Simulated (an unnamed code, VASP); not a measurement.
**Al in VASP and in the unnamed code**

The input POSCAR:

```
Al
1.0
    2.7217600000      0.0000000000      0.0000000000
    0.0000000000      2.7217600000      0.0000000000
    0.0000000000      0.0000000000      2.7217600000
Al
1
Direct
    0.0000000000      0.0000000000      0.0000000000
```

File INCAR.step1:

```
SYSTEM = Al
PREC = Accurate
ENCUT = 600
EDIFF = 1E-5
ISMEAR = -1
SIGMA = 0.05
LREAL = .False.
LASPH = .True.
NELM = 60
ALGO = Normal
LWAVE = .True.
LCHARG = .False.
GGA = PE
NBANDS = 8
```

Contents of INCAR.step2:

```
SYSTEM = Al
PREC = Accurate
ENCUT = 600
EDIFF = 1E-6
ISMEAR = -1
SIGMA = 0.05
LREAL = .False.
LASPH = .True.
NELM = 60
ALGO = Normal
ISIF = 3
LWAVE = .False.
LCHARG = .False.
GGA = PE
LHFCALC = .True.
AEXX = 1.0
ALDAC = 0.0
AGGAC = 0.0
PRECFOCK = Normal
IBRION = 2
NSW = 60
EDIFFG = -0.01
ISTART = 1
```

KPOINTS

```
Automatic mesh
0
Gamma
  5 5 5
  0 0 0
```

File input.yaml:

```yaml
crystal:
  lattice:
    - [2.72176, 0.0, 0.0]
    - [0.0, 2.72176, 0.0]
    - [0.0, 0.0, 2.72176]
  atoms:
    - { symbol: Al, position: [0.0, 0.0, 0.0] }
hamiltonian:
  xc: hf
  pseudopotentials: { kind: paw }
kpoints:
  mp_grid: { grid: [5, 5, 5] }
scf:
  occupations: { method: fermi_dirac, width: 0.05 }
output:
  forces: true
  stress: true
  eigenvalues: true
relax:
  f_tol: 0.01
  max_steps: 40
  cell: { stress_tol: 0.05 }
```

The cell was built by a generator and needn't be a form met in nature.

Alike in both runs: task relaxation of cell and atoms; functional HF; k mesh 5 × 5 × 5; occupations fermi-dirac, width 0.05 eV; no spin polarisation.

```csv
,VASP,unnamed code
version,VASP 6.6.1,unnamed code
potentials or method,"VASP PAW PBE potentials, release 64 (Al)",unnamed-code PAW
plane-wave cutoff (eV),600,420
valence electrons in the cell,3,3
```

The unnamed code gave:

- gap on the k mesh at the Fermi level, each at its own relaxed structure (eV): none
- relaxed volume (Å³/atom): 21.79
- relaxed cell length with the largest relative difference (Å): 2.793
- energy change over the relaxation (meV/atom): -21

Problem. What did VASP give for the same quantities?

Solution. gap on the k mesh at the Fermi level, each at its own relaxed structure (eV): none; relaxed volume (Å³/atom): 29.08; relaxed cell length with the largest relative difference (Å): 3.075; energy change over the relaxation (meV/atom): -198.

A gap of «none» marks a metal or a gap that the smearing closes. One of these differences is far larger than is usual between the two programs; its cause wasn't traced.

Caveats: the k mesh is coarse (spacing up to 0.46 Å⁻¹), so the values aren't converged, least of all with exact exchange; the volume moved by over 15 % (VASP); the PAW data sets were made with another functional, which shifts forces and pressure a little (VASP); the plane-wave basis is chosen anew once the cell has moved, so the energies of steps on either side of that aren't comparable (unnamed code); the PAW data sets come from PBE, with cores solved anew for the run's functional, which leaves a small shift of forces and pressure (unnamed code).

Run times:

|  | VASP | unnamed code |
| --- | --- | --- |
| wall time | not given | 90 s |
| run on | 1 core | 2 threads |
| processor | AMD EPYC 7R43 (Zen 3) | AMD EPYC 7R13 (Zen 3) |
| GPUs | none | 1 NVIDIA H100 GPU |
| launch command | `mpirun -np 1 vasp_std > vasp.out` | not recorded |

Each run was timed once on a host shared with other jobs, which can slow it. The unnamed code's time covers its whole relaxation, of 6 steps. The unnamed code was a development build. These times show the scale of the cost.
